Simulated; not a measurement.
The cell is a computed one, relaxed with DFT PBE, scalar-relativistic, plane waves, PAW, from a structure search; it needn't be the ground state.

Space group Pm-3m (No. 221). a = 4.206 Å, b = 4.206 Å, c = 4.206 Å, α = 90.00°, β = 90.00°, γ = 90.00°
| atom | site | symmetry | x | y | z |
| --- | --- | --- | --- | --- | --- |
| Ba | 1b | m-3m | 0.5000 | 0.5000 | 0.5000 |
| Hf | 1a | m-3m | 0.0000 | 0.0000 | 0.0000 |
| O | 3d | 4/mm.m | 0.0000 | 0.0000 | 0.5000 |

Kinematic powder pattern with Cu Kα radiation (1.5418 Å), neutral-atom form factors and the Lorentz–polarisation factor, no thermal motion; peaks from 8° to 90° over 1 % of the strongest.

Question: What powder pattern does it give?

Answer: The strongest line lies at 30.05°.

| 2θ (°) | d (Å) | I (%) |
| --- | --- | --- |
| 21.12 | 4.206 | 5.4 |
| 30.05 | 2.974 | 100 |
| 43.01 | 2.103 | 28 |
| 48.39 | 1.881 | 2.4 |
| 53.35 | 1.717 | 41 |
| 62.45 | 1.487 | 18 |
| 66.71 | 1.402 | 1.0 |
| 70.84 | 1.330 | 18 |
| 78.83 | 1.214 | 6.0 |
| 86.60 | 1.124 | 22 |

Run time: one of the runs behind this, the PBE cell relaxation (5 atoms in its input), took 14 s on one thread of Intel Xeon Platinum 8259CL (Skylake/Cascade Lake), with a peak memory of 0.44 GiB. The host was shared, and the program was a development build.
